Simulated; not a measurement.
## Two states of RbCoF₃

```
CELL_PARAMETERS angstrom
4.04778 -0.01591 -0.01021
-0.01591 4.11868 0.02126
-0.01021 0.02126 4.07425
ATOMIC_POSITIONS crystal
Rb 0.98137 0.98339 0.00598
F 0.96671 0.54399 0.46440
F 0.50771 0.04007 0.47399
F 0.49154 0.52550 0.99631
Co 0.50070 0.52809 0.57465
```

The numbers come from plane-wave PAW DFT: PBE, 420 eV, 5×5×5 (shifted by 0.5, 0, 0 steps) k points, fermi-dirac occupations (width 0.1 eV). Nothing was relaxed.

State A: Co5 up (collinear spin). State B: no moments (no spin polarisation).

Question: Compare the two self-consistent states.

Answer: State A is lower by 192.5 meV an atom at zero smearing; in free energy at this smearing B lies +185.2 meV an atom from A.

```
state  free energy (meV/atom)  largest moment in a small sphere (μB)  net moment (μB/cell)  gap on mesh (eV)  pressure (GPa)  largest force (eV/Å)
    A                     0.0                                   2.31                  3.00              0.25            12.1                  4.54
    B                   185.2                                   0.00                  0.00             metal             6.9                  5.20
```

Origin: a cell with some sites substituted, so it need not be a known compound. Caveats: semilocal functionals often miss the gap of such magnets; the k mesh is coarse if the cell is a metal; atoms or cell far from equilibrium; the gap is not wide against the smearing; odd electron count without spin polarisation, so a magnetic state may lie lower; the Fermi level lies in a narrow band between gaps, which spin or distortion may split.

Of two timed runs behind this (inputs of 5 atoms), the shorter took 44 s of wall time and the longer 82 s, on one thread (processor not recorded). The program was a development build.
